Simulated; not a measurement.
A relaxation of cell and atoms of ScB3N4 as one 8-atom ordering (Cm) on the wurtzite lattice with a plane-wave code, at the level r2SCAN. It starts from the PBE minimum.

```yaml
crystal:
  lattice:
    - [4.7740187987, -1.3370814051, 0.6181038961]
    - [4.7740187987, 1.3370814051, 0.6181038961]
    - [-1.5842118062, 0.0, 4.7888641384]
  atoms:
    - { symbol: B, position: [-0.0470095732, -0.0470095732, 0.1854535345] }
    - { symbol: B, position: [0.2624800686, 0.2624800686, 0.9435771965] }
    - { symbol: "N", position: [0.8007604739, 0.8007604739, 0.1151414555] }
    - { symbol: "N", position: [0.1046626239, 0.1046626239, 0.7782484598] }
    - { symbol: B, position: [0.5200000205, 0.5200000205, 0.8327673113] }
    - { symbol: Sc, position: [0.7219538784, 0.7219538784, 0.5007252565] }
    - { symbol: "N", position: [0.3610886068, 0.3610886068, 0.7156586261] }
    - { symbol: "N", position: [0.5260639011, 0.5260639011, 0.1784281598] }
kpoints:
  mp_grid: { grid: [8, 8, 6] }
hamiltonian:
  xc: r2scan
scf:
  occupations: { method: fermi_dirac, width: 0.02 }
relax:
  f_tol: 0.005
  cell: {}
```

The trajectory has 9 recorded frames, each with fractional positions and then forces in eV/Å along x, y and z. Some frames, the last among them, repeat a geometry solved again on a basis re-selected at its cell; pressure is positive in compression.

Step 1: energy 0.0 meV/atom from step 1, largest force component 0.121 eV/Å, pressure -3.57 GPa; a = 4.996 Å, b = 4.996 Å, c = 5.044 Å, α = 100.52°, β = 100.52°, γ = 31.05°
```
B  0.9530 0.9530 0.1855    -0.066   0.000  -0.048
B  0.2625 0.2625 0.9436     0.000   0.000   0.003
N  0.8008 0.8008 0.1151     0.121   0.000   0.047
N  0.1047 0.1047 0.7782     0.052   0.000   0.010
B  0.5200 0.5200 0.8328    -0.029   0.000  -0.065
Sc 0.7220 0.7220 0.5007     0.051   0.000   0.031
N  0.3611 0.3611 0.7157    -0.037   0.000  -0.005
N  0.5261 0.5261 0.1784    -0.092   0.000   0.029
```

Step 2: energy -1.2 meV/atom from step 1, largest force component 0.076 eV/Å, pressure -0.93 GPa; a = 4.983 Å, b = 4.983 Å, c = 5.015 Å, α = 100.53°, β = 100.53°, γ = 31.03°
```
B  0.9530 0.9530 0.1872     0.015   0.000  -0.045
B  0.2625 0.2625 0.9436     0.029   0.000  -0.007
N  0.8008 0.8008 0.1160     0.050   0.000  -0.027
N  0.1047 0.1047 0.7769    -0.015   0.000   0.067
B  0.5200 0.5200 0.8321    -0.037   0.000  -0.065
Sc 0.7218 0.7218 0.5001    -0.005   0.000   0.021
N  0.3611 0.3611 0.7147     0.040   0.000   0.067
N  0.5261 0.5261 0.1795    -0.076   0.000  -0.012
```

Step 3: energy -1.3 meV/atom from step 1, largest force component 0.027 eV/Å, pressure +0.03 GPa; a = 4.977 Å, b = 4.977 Å, c = 5.012 Å, α = 100.49°, β = 100.49°, γ = 31.02°
```
B  0.9529 0.9529 0.1866     0.019   0.000   0.016
B  0.2626 0.2626 0.9436    -0.005   0.000   0.013
N  0.8008 0.8008 0.1158     0.001   0.000  -0.024
N  0.1048 0.1048 0.7775     0.000   0.000  -0.014
B  0.5199 0.5199 0.8319     0.007   0.000  -0.024
Sc 0.7218 0.7218 0.5003    -0.011   0.000  -0.006
N  0.3612 0.3612 0.7148     0.014   0.000   0.017
N  0.5260 0.5260 0.1794    -0.027   0.000   0.022
```

**Question.** Estimate where the relaxation ends.

**Answer.**
Step 4: energy -1.3 meV/atom from step 1, largest force component 0.029 eV/Å, pressure +0.06 GPa; a = 4.976 Å, b = 4.976 Å, c = 5.013 Å, α = 100.48°, β = 100.48°, γ = 31.03°
```
B  0.9529 0.9529 0.1868     0.012   0.000   0.002
B  0.2626 0.2626 0.9436     0.000   0.000   0.006
N  0.8007 0.8007 0.1156    -0.003   0.000  -0.007
N  0.1048 0.1048 0.7774    -0.005   0.000   0.005
B  0.5199 0.5199 0.8318     0.001   0.000  -0.029
Sc 0.7218 0.7218 0.5002    -0.005   0.000  -0.002
N  0.3613 0.3613 0.7149     0.006   0.000   0.004
N  0.5259 0.5259 0.1796    -0.006   0.000   0.021
```

Step 5: energy -1.3 meV/atom from step 1, largest force component 0.019 eV/Å, pressure +0.04 GPa; a = 4.976 Å, b = 4.976 Å, c = 5.013 Å, α = 100.46°, β = 100.46°, γ = 31.02°
```
B  0.9529 0.9529 0.1869     0.001   0.000  -0.002
B  0.2626 0.2626 0.9436     0.003   0.000   0.003
N  0.8007 0.8007 0.1155    -0.006   0.000   0.003
N  0.1048 0.1048 0.7774    -0.004   0.000   0.009
B  0.5199 0.5199 0.8316    -0.001   0.000  -0.019
Sc 0.7218 0.7218 0.5003     0.002   0.000  -0.003
N  0.3613 0.3613 0.7149     0.002   0.000  -0.005
N  0.5259 0.5259 0.1799     0.005   0.000   0.015
```

Step 6 (rejected): energy -1.3 meV/atom from step 1, largest force component 0.026 eV/Å, pressure +0.04 GPa; a = 4.976 Å, b = 4.976 Å, c = 5.015 Å, α = 100.48°, β = 100.48°, γ = 31.02°
```
B  0.9529 0.9529 0.1869     0.020   0.000   0.000
B  0.2626 0.2626 0.9435    -0.009   0.000   0.003
N  0.8007 0.8007 0.1154    -0.010   0.000   0.001
N  0.1048 0.1048 0.7774    -0.002   0.000   0.006
B  0.5199 0.5199 0.8314     0.015   0.000  -0.008
Sc 0.7219 0.7219 0.5002    -0.026   0.000  -0.011
N  0.3613 0.3613 0.7150     0.012   0.000   0.002
N  0.5259 0.5259 0.1801     0.001   0.000   0.008
```

Step 7: energy -1.4 meV/atom from step 1, largest force component 0.010 eV/Å, pressure +0.02 GPa; a = 4.976 Å, b = 4.976 Å, c = 5.014 Å, α = 100.46°, β = 100.46°, γ = 31.02°
```
B  0.9529 0.9529 0.1869    -0.001   0.000  -0.001
B  0.2626 0.2626 0.9436     0.001   0.000   0.001
N  0.8007 0.8007 0.1155     0.001   0.000   0.001
N  0.1048 0.1048 0.7774    -0.002   0.000   0.003
B  0.5199 0.5199 0.8314     0.000   0.000  -0.010
Sc 0.7218 0.7218 0.5002     0.001   0.000  -0.003
N  0.3613 0.3613 0.7149     0.001   0.000  -0.001
N  0.5259 0.5259 0.1801     0.001   0.000   0.008
```

Step 8: energy -1.4 meV/atom from step 1, largest force component 0.002 eV/Å, pressure -0.01 GPa; a = 4.976 Å, b = 4.976 Å, c = 5.015 Å, α = 100.47°, β = 100.47°, γ = 31.02°
```
B  0.9530 0.9530 0.1869     0.001   0.000   0.002
B  0.2626 0.2626 0.9436     0.001   0.000  -0.001
N  0.8007 0.8007 0.1155    -0.002   0.000   0.000
N  0.1048 0.1048 0.7775     0.001   0.000   0.000
B  0.5199 0.5199 0.8312     0.000   0.000  -0.001
Sc 0.7218 0.7218 0.5001     0.001   0.000   0.002
N  0.3613 0.3613 0.7149    -0.001   0.000  -0.001
N  0.5259 0.5259 0.1803     0.001   0.000  -0.001
```

Step 9: energy -1.3 meV/atom from step 1, largest force component 0.002 eV/Å, pressure 0.00 GPa; a = 4.976 Å, b = 4.976 Å, c = 5.015 Å, α = 100.47°, β = 100.47°, γ = 31.02°
```
B  0.9530 0.9530 0.1869     0.001   0.000   0.002
B  0.2626 0.2626 0.9436     0.001   0.000  -0.001
N  0.8007 0.8007 0.1155    -0.002   0.000   0.000
N  0.1048 0.1048 0.7775     0.001   0.000   0.000
B  0.5199 0.5199 0.8312     0.000   0.000  -0.001
Sc 0.7218 0.7218 0.5001     0.001   0.000   0.002
N  0.3613 0.3613 0.7149    -0.001   0.000  -0.001
N  0.5259 0.5259 0.1803     0.001   0.000  -0.001
```

The walk took 8 steps, besides SCFs solved again on a fresh basis, and changed the volume by -1.4 %. The last SCF, on a fresh basis, lies 1.3 meV an atom below the first. At the end: the symmetry is Cm (No. 8, monoclinic); a = 9.590 Å, b = 2.661 Å, c = 5.015 Å, β = 100.9° in the conventional setting, 7.86 Å³ an atom. Around B lie 3 N at 1.44–1.51 Å; around B lie 4 N at 1.58–1.62 Å; around N lie 3 B at 1.44–1.59 Å and 1 Sc at 2.20 Å; around N lie 3 B at 1.58–1.61 Å and 2 Sc at 2.36 Å; around B lie 4 N at 1.52–1.74 Å; around Sc lie 6 N at 2.04–2.36 Å; around N lie 2 B at 1.52–1.62 Å and 2 Sc at 2.04 Å; around N lie 3 B at 1.51–1.74 Å and 1 Sc at 2.23 Å.

Command: `dft run input.yaml --threads 4 --pin off --max-ram 6451MiB --backend cpu --events-out ev --progress --plain --runs-dir out`.

**Question.** What wall time did it need on 4 threads of Arm Neoverse V1, on a shared host, and how much host memory at the peak?

**Answer.** About 90 s, with a peak of 0.73 GiB.

These are computed values for a spin-unpolarised cell that may be hypothetical; none is a measurement.
